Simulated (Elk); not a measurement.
## A metal with nuclear charge 11.18 (Na–Mg)

In a virtual crystal each site holds one averaged atom with a fractional nuclear charge, a model of a random alloy or of doping without local disorder.

Elk 11.2.3 (with local patches), all-electron APW+lo, PBE, scalar-relativistic bands, R·Kmax = 7.5, lmax = 8, energies extrapolated to zero smearing, Fermi–Dirac smearing of 0.082 eV, spheres of 2.60 bohr, meshes bcc 14×14×14, fcc 13×13×13, hcp 13×13×7; all structures at 30.31 Å³/atom, hcp at c/a = 1.62. For eight real non-magnetic metals such differences agreed with a second LAPW code within 2 meV/atom on the same meshes, but the meshes themselves leave up to 10 meV/atom. N(EF) comes from the interpolated density of states. The volume was set, not relaxed.

(1) Which structure is lowest at this volume?

Results:

(1) fcc, 0 meV/atom below hcp, too close to call on these meshes:

```json
{"structure": "bcc", "E − E(bcc, no spin) (meV/atom)": "0.0", "N(EF), interpolated DOS (states/eV/atom)": "0.51"}
{"structure": "fcc", "E − E(bcc, no spin) (meV/atom)": "-2.9", "N(EF), interpolated DOS (states/eV/atom)": "0.50"}
{"structure": "hcp", "E − E(bcc, no spin) (meV/atom)": "-2.5", "N(EF), interpolated DOS (states/eV/atom)": "0.45"}
```

Cost: 3 timed runs behind this took 7.3 to 21 s of wall time each, on one thread of AMD EPYC 7R43 (Zen 3). Launch command: `OMP_NUM_THREADS=1 elk`. The hosts were shared with other jobs.
